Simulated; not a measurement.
**Notes on KNi₂P₂**

```
CELL_PARAMETERS angstrom
-0.02197 3.72614 -0.09607
3.81173 -0.02197 -0.01892
1.92651 2.01269 -6.54881
ATOMIC_POSITIONS crystal
K 0.02466 0.04009 0.98626
Ni 0.74230 0.24916 0.48608
Ni 0.20323 0.76017 0.51624
P 0.34613 0.36043 0.27462
P 0.64580 0.65068 0.72044
```

Single point with r2SCAN, no spin polarisation. Cutoff 500 eV, PAW datasets, 5×5×3 (shifted by 0.5, 0, 0 steps) k mesh, fermi-dirac filling (width 0.0738 eV).

**Question.** What does the stress say?

**Answer.** The pressure is -6.7 GPa (compression positive), so with the atoms held at these fractions the cell would first shrink; the forces are large, so a full relaxation may end otherwise. The principal stresses -11.3, -6.9, -1.8 GPa differ, so its shape would change too.

**Question.** How is the charge shared?

**Answer.** Bader charges in e: K +0.76, Ni +0.19 to +0.22, P -0.59. In the mean K gives up most and P takes most.

**Question.** Which atom feels the largest force, and which way?

**Answer.** The largest is on P4: 2.70 eV/Å, components (0.18, 0.17, -2.69). It makes 58° with the line to a nearest neighbour, Ni2 at 2.25 Å.

**Question.** Metal or insulator?

**Answer.** It is a metal, with about 4.9 states/eV a cell as the mean within 0.25 eV of the Fermi level, mostly Ni d (53 %) and P p (39 %).

Origin: a cell with some sites substituted, so it need not be a known compound. Caveats: no spin polarisation, so a magnetic state may lie lower; the k mesh is coarse if the cell is a metal; atoms or cell far from equilibrium.

Cost: the run behind this (5 atoms in its input) needed 83 s of wall time on 2 threads (processor not recorded). The program was a development build.
